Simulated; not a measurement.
Input deck for the program, then the block of the output on the nuclei.

The cell is a structure deposited in the COD whose atoms were relaxed with PBE, the cell held.

```yaml
crystal:
  lattice:
    - [2.93, 0.0, 0.0]
    - [-1.465, 2.5374544331, 0.0]
    - [0.0, 0.0, 4.79]
  atoms:
    - { symbol: Ag, position: [0.3333333333, 0.6666666667, 0.25] }
    - { symbol: Ag, position: [0.6666666667, 0.3333333333, 0.75] }
kpoints:
  mp_grid: { grid: [18, 18, 10] }
scf:
  occupations: { method: fermi_dirac, width: 0.05 }
hamiltonian:
  xc: lda
  pseudopotentials: { kind: paw }
output:
  forces: true
  stress: true
  populations: true
  efg: { contact_densities: true }
  write_density: true
  write_potential: true
  elf: true
  volumetric_format: npy
```

```sh
dft run input.yaml --threads 1 --pin off --max-ram 3072MiB --backend cpu --events-out ev --progress --plain --runs-dir out
```

Of the output, the block on the nuclei alone is shown; the set-up, the SCF iterations, energies, forces and stress are cut. One atom of each set with nearly equal values is shown.

```
--- PAW observables at the nuclei: V_zz in 10²¹ V/m², potentials from the cell's mean, atoms counted from 1 ---
  atom   1  Ag V_zz =    +0.101800   η = 0.0000   by run symmetry: allowed
            electrostatic potential = -7481.954528 V   contact ρ = 944548.405897 e/Å³
```

The run took 10 s of wall time (9.2 s of CPU time) and 0.46 GiB at its peak, on 1 thread of Intel Xeon 6975P-C (Granite Rapids) (x86_64; 16 cores open to the job, memory cap 3.0 GiB, no GPU), a shared host with a load of 2.1 a core.

At this cell the LDA pressure is -11 GPa, so with LDA the cell would shrink if it were relaxed. The run finds no gap above 0.1 eV (a metal, or nearly one), so the gradients can move by 10 % or more with the k-mesh. Without spin–orbit coupling (the program notes it for Ag) the gradients can shift by some per cent, and by up to a factor of two, as the program warns.
